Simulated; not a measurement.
# How far is PAW off for MnSe?

```
Mn Se
1.0
     0.00000    2.96576    2.96576
     2.96576    0.00000    2.96576
     2.96576    2.96576    0.00000
Mn Se
1 1
Direct
  0.00000 0.00000 0.00000
  0.25000 0.25000 0.25000
```

Atom numbers follow the list: Mn1, Se2.

The structure comes from a relaxation in the same program, started in the zincblende type, and has space group F-43m. Whether it is a known phase or the ground state wasn't checked.

Other magnetic orders may lie lower; this is the state that the run reached.

Methods: DFT, PBE, PAW with the program's default frozen-core files, scalar-relativistic; DFT, PBE, all-electron LAPW, scalar-relativistic.

For PAW: a Γ-centred 11×11×11 k mesh, Fermi–Dirac smearing of 0.05 eV, cutoff 420 eV, spin-polarised from start moments Mn1 4 μB. LAPW targets a basis error of 1 meV/atom. The runs share mesh, smearing and spin set-up. Plane-wave (PAW) pressures include the program's estimate of the Pulay term.

Stress and pressure are positive in compression.

Levels count from the Fermi level.

PAW results:

```csv
quantity,PAW
pressure (GPa),0.00
moment of the cell (μB),4.976
highest filled spin-up level at X (eV),-2.231
lowest empty spin-up level at X (eV),2.333
highest filled spin-up level at L (eV),-0.878
lowest empty spin-up level at L (eV),2.265
```

Task: What does LAPW (all electrons) give for the same quantities?

Result: 
```csv
quantity,LAPW
pressure (GPa),0.02
moment of the cell (μB),4.976
highest filled spin-up level at X (eV),-2.233
lowest empty spin-up level at X (eV),2.332
highest filled spin-up level at L (eV),-0.880
lowest empty spin-up level at L (eV),2.264
```

Of two timed runs behind this (inputs of 2 atoms), the shorter needed 34 s of wall time and the longer 45 s, on one thread (processor not recorded). Launch command: `dft run input.yaml --threads 1 --pin off --max-ram 3072MiB --backend cpu --events-out ev --progress --plain --runs-dir out`. The program was a development build.
